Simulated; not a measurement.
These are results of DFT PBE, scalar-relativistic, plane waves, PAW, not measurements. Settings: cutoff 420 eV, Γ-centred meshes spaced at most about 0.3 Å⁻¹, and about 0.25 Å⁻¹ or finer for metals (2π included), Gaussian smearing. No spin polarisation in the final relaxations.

All energies are static (0 K, no zero-point motion).

Compare these two cells of Hf₂MgO, each relaxed at this level.

A.

```yaml
crystal:
  lattice:
    - [3.12989, 0.00000, 0.00000]
    - [-1.56494, 2.71056, 0.00000]
    - [0.00000, 0.00000, 10.09181]
  atoms:
    - { symbol: Mg, position: [0.00000, 0.00000, 0.50000] }
    - { symbol: Hf, position: [0.00000, 0.00000, 0.19047] }
    - { symbol: Hf, position: [0.00000, 0.00000, 0.80953] }
    - { symbol: O, position: [0.00000, 0.00000, 0.00000] }
```

B.

```yaml
crystal:
  lattice:
    - [3.05167, 0.00000, 0.00000]
    - [-1.52583, 2.64282, 0.00000]
    - [0.00000, 0.00000, 8.48870]
  atoms:
    - { symbol: Mg, position: [0.66667, 0.33333, 0.00000] }
    - { symbol: Hf, position: [0.00000, 0.00000, 0.68671] }
    - { symbol: Hf, position: [0.00000, 0.00000, 0.31329] }
    - { symbol: O, position: [0.66667, 0.33333, 0.50000] }
```

Problem. Which is lower in energy, and by how much?

Solution. B is lower, by 271 meV/atom. A has space group P6/mmm (No. 191), 21.4 Å³/atom and no gap on its mesh; B has space group P-6m2 (No. 187), 17.1 Å³/atom and no gap. Counting Hf or Mg atoms around O (for each partner element, those within 1.25 times its shortest distance or 1.15 times the sum of covalent radii, where it is the nearest in units of that sum or under 1.3), A has O 2 and B has O 6. The denser one is the lower, and pressure would at first widen the difference. In A, Mg has 2 Hf at 3.12 Å and 6 Mg at 3.13 Å; around Hf lie 1 O at 1.92 Å, 1 Mg at 3.12 Å, 6 Hf at 3.13 Å, 6 O at 3.67 Å and 1 Hf at 3.84 Å; O has 2 Hf at 1.92 Å. In B, Mg is surrounded by 6 Mg at 3.05 Å and 6 Hf at 3.19 Å; Hf is surrounded by 3 O at 2.37 Å, 7 Hf at 3.05–3.17 Å and 3 Mg at 3.19 Å; O is surrounded by 6 Hf at 2.37 Å. Both come from invented guesses. A third cell relaxed alike, in P6_3/mmc, lies 33 meV/atom below the lower of the two.

Spin–orbit coupling, which can matter for Hf, is left out. Cells relaxed within their symmetry can be saddle points.

Run times: 3 of the runs behind this (PBE cell relaxation; inputs of 4 to 8 atoms) took 99 s to 3.4 min of wall time each, on one thread of Arm Neoverse V2. Launch command: `dft run input.yaml --threads 1 --pin off --max-ram 2560MiB --backend cpu --events-out ev --progress --plain --runs-dir out`. The hosts were shared, and the program was a development build.
